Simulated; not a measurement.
Structure relaxation of AgBr

Method: DFT PBE, scalar-relativistic, plane waves, PAW. Cutoff 420 eV, Γ-centred k mesh, Gaussian smearing, no spin polarisation in the final step.

The start puts AgBr on the CrB structure type (Cmcm, No. 63), with Ag in place of Cr, Br in place of B, at a guessed volume.

```xyz
4
Lattice="2.0921 -5.5200 0.0000 2.0921 5.5200 0.0000 0.0000 0.0000 4.1559" Properties=species:S:1:pos:R:3 pbc="T T T"
Ag    2.0921   -3.9082    3.1170
Ag    2.0921    3.9082    1.0390
Br    2.0921   -0.5520    3.1170
Br    2.0921    0.5520    1.0390
```

Cell and atoms relax at zero pressure; the relaxation can't lower the symmetry of the start. After a coarse first stage the cell is made exact in the group found at 0.06 Å.

Energies over the elements count from the elements' standard structures at the same level, with no empirical corrections.

(1) Describe the relaxed structure.

(2) What are its volume, energy, density and gap?

Answers

(1) It keeps Cmcm (No. 63), but not the shape of the type it started on. Conventional cell: a = 3.978 Å, b = 15.199 Å, c = 3.984 Å. Ag is coordinated by 5 Br at 2.86–2.87 Å; Br has 5 Ag at 2.86–2.87 Å.

```xyz
4
Lattice="1.9890 -7.5993 0.0000 1.9890 7.5993 0.0000 0.0000 0.0000 3.9837" Properties=species:S:1:pos:R:3 pbc="T T T"
Ag    1.9890   -4.9790    2.9878
Ag    1.9890    4.9790    0.9959
Br    1.9890   -2.1077    2.9878
Br    1.9890    2.1077    0.9959
```

(2) The volume per atom is 30.1 Å³, the density is 5.2 g/cm³ and the energy over the elements is -0.285 eV/atom. The gap on the 8×8×8 mesh is 0.87 eV.

The final run used a 8×8×8 mesh on its 4-atom cell and 0.02 eV smearing. Weakly bound directions are ill-defined at this level, which has no dispersion term. Symmetry constrained the relaxation, so the result can be a saddle point.

This form isn't the usual stable structure of the compound.

Cost: 3 runs of about 3.6 core-minutes in all, on Arm Neoverse V2 (shared hosts).